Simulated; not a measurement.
# CuSe: the cost of one run

Method: DFT PBE, scalar-relativistic, plane waves, PAW.

4 further runs of the same task are left out: 1 that didn't finish, 3 set aside as unsound or not needed. Runs told in other sessions of the task aren't counted.

## Step 1: Starting point

It takes space group P6_3/mmc (No. 194, hexagonal). Conventional cell: a = 3.870 Å, b = 3.870 Å, c = 5.301 Å, α = 90.00°, β = 90.00°, γ = 120.00°. Around Cu (site symmetry -3m) lie 6 Se at 2.60 Å and 2 Cu at 2.65 Å. Se (site symmetry -6m2) has 6 Cu at 2.60 Å in its first shell of neighbours.

Coordinates:

```
CELL_PARAMETERS angstrom
3.86953 0.00000 0.00000
-1.93476 3.35111 0.00000
0.00000 0.00000 5.30129
ATOMIC_POSITIONS crystal
Cu 0.00000 0.00000 0.00000
Cu 0.00000 0.00000 0.50000
Se 0.33333 0.66667 0.25000
Se 0.66667 0.33333 0.75000
```

This cell comes from an earlier session at PBE: 17.186 Å³/atom at 0.03 GPa, on a 10×10×6 mesh.

The changes: atom 2 (Cu) moved 0.05 Å along y; atom 3 (Se) moved 0.08 Å along z; strain e5 = +0.03, atoms carried along; strain e2 = -0.02, atoms carried along.

## Step 2: Atom 2 (Cu) moved 0.05 Å along y

input.yaml reads:

```yaml
crystal:
  lattice:
    - [3.8695289213, 0.0, 0.0]
    - [-1.9347644607, 3.3511103465, 0.0]
    - [0.0, 0.0, 5.3012887857]
  atoms:
    - { symbol: Cu, position: [0.0, 0.0, 0.0], spin: 0.05 }
    - { symbol: Cu, position: [0.0074602139, 0.0149204278, 0.5], spin: 0.05 }
    - { symbol: Se, position: [0.3333333333, 0.6666666667, 0.25] }
    - { symbol: Se, position: [0.6666666667, 0.3333333333, 0.75] }
basis:
  ecutwfc: 420
  ecutrho_ratio: 4
kpoints:
  mp_grid: { grid: [10, 10, 6] }
hamiltonian:
  xc: pbe
scf:
  occupations: { method: gaussian, width: 0.05 }
  lower_state_search: "off"
output:
  forces: true
  stress: true
  eigenvalues: true
  populations: true
  write_density: true
  write_potential: true
  elf: true
  volumetric_format: npy
magnetization:
  spin_polarized: true
checkpoint:
  read: start.run
  write: ck
  compress: false
  write_wavefunctions: false
  write_every: 100000
```

start.run holds the converged state of the cell before the atoms were moved.

Started as:

```sh
$ dft run input.yaml --threads 2 --pin off --max-ram 2662MiB --backend cpu --events-out ev --progress --plain --runs-dir out
```

Q: Estimate wall time and peak memory on 2 threads of Arm Neoverse V1, shared host.

About 90 s, with a peak of 0.85 GiB.
